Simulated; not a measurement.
## Trial structures of GaAs₅: starts and ends

Level of theory: DFT PBE, scalar-relativistic, plane waves, PAW. Settings: cutoff 420 eV, Γ-centred meshes spaced at most about 0.3 Å⁻¹, and about 0.25 Å⁻¹ or finer for metals (2π included), Gaussian smearing. No spin polarisation in the final relaxations.

Each guess was relaxed in cell and atoms at zero pressure, within the symmetry of its start. These are static total energies at zero pressure. Coordination counts As atoms around Ga (those within 1.25 times the shortest such distance or 1.15 times the sum of covalent radii; a plus sign parts nearer from farther groups; the shortest distance is added where it is long for a bond).

| guess | made from | start group | V start (Å³/atom) | end group | V end (Å³/atom) | coordination at the end | gap on mesh (eV) | E over the lowest end (meV/atom) |
| --- | --- | --- | --- | --- | --- | --- | --- | --- |
| 1 | random cell | P4/mmm | 25.3 | P4/mmm | 32.0 | Ga 2+4 | 0 | 287 |
| 2 | random cell | P6/mmm | 24.1 | P6/mmm | 20.7 | Ga 2+12 from 3.0 Å | 0 | 0 |
| 3 | Mg5Sc type | P-62m | 30.5 | P-62m | 20.0 | Ga 12 from 3.0 Å | 0 | 63 |
| 4 | LuCu5 type | F-43m | 21.5 | F-43m | 20.7 | Ga 16 from 3.3 Å | 0 | 171 |
| 5 | CePt5 type | P6/mmm | 22.8 | ? | ? | ? | ? | ? |

Guess 5 as it starts:

```
Ga As
1.0
     5.76872    0.00000    0.00000
    -2.88436    4.99586    0.00000
     0.00000    0.00000    4.74634
Ga As
1 5
Direct
  0.00000 0.00000 0.00000
  0.33333 0.66667 0.00000
  0.66667 0.33333 0.00000
  0.50000 0.00000 0.50000
  0.50000 0.50000 0.50000
  0.00000 0.50000 0.50000
```

Question: Fill in the missing row: what does this guess relax into, and where does it rank?

Answer: It ends in the CaCu5 type, space group P6/mmm (No. 191), with a = 5.442 Å, c = 5.061 Å, 21.6 Å³/atom and no gap. It lies 145 meV/atom over the lowest end, above guess 3 and below guess 4. Counting As atoms around Ga, this end has Ga 6+12 from 3.1 Å and the lowest (guess 2) has Ga 2+12 from 3.0 Å. The lowest (guess 2) holds As–As pairs (shortest 2.53 Å); in this end the shortest As–As distance is 2.72 Å, near bonding range too.

```
Ga As
1.0
     5.44201    0.00000    0.00000
    -2.72101    4.71292    0.00000
     0.00000    0.00000    5.06081
Ga As
1 5
Direct
  0.00000 0.00000 0.00000
  0.33333 0.66667 0.00000
  0.66667 0.33333 0.00000
  0.50000 0.00000 0.50000
  0.50000 0.50000 0.50000
  0.00000 0.50000 0.50000
```

Formation energies are uncorrected and refer to the elements' standard structures at the same level.

Question: Is the lowest end bound against the elements?

Answer: No: its formation energy is +0.30 eV/atom. A positive value: parting into the elements would lower its energy.

The reference form of As is held partly by dispersion forces, which this level lacks. Cells relaxed within their symmetry can be saddle points. A lower structure may well exist outside this small set. Some structure types and database cells were kept out of the candidates from the start, so a known form may be missing.

Run times: 5 of the runs behind this (PBE cell relaxation; inputs of 6 atoms) took 2.1 to 5.4 min of wall time each (median 2.7 min), on one thread of Intel Xeon Platinum 8259CL (Skylake/Cascade Lake). Launch command: `dft run input.yaml --threads 1 --pin off --max-ram 2560MiB --backend cpu --events-out ev --progress --plain --runs-dir out`. The hosts were shared with other jobs. The program was a development build.
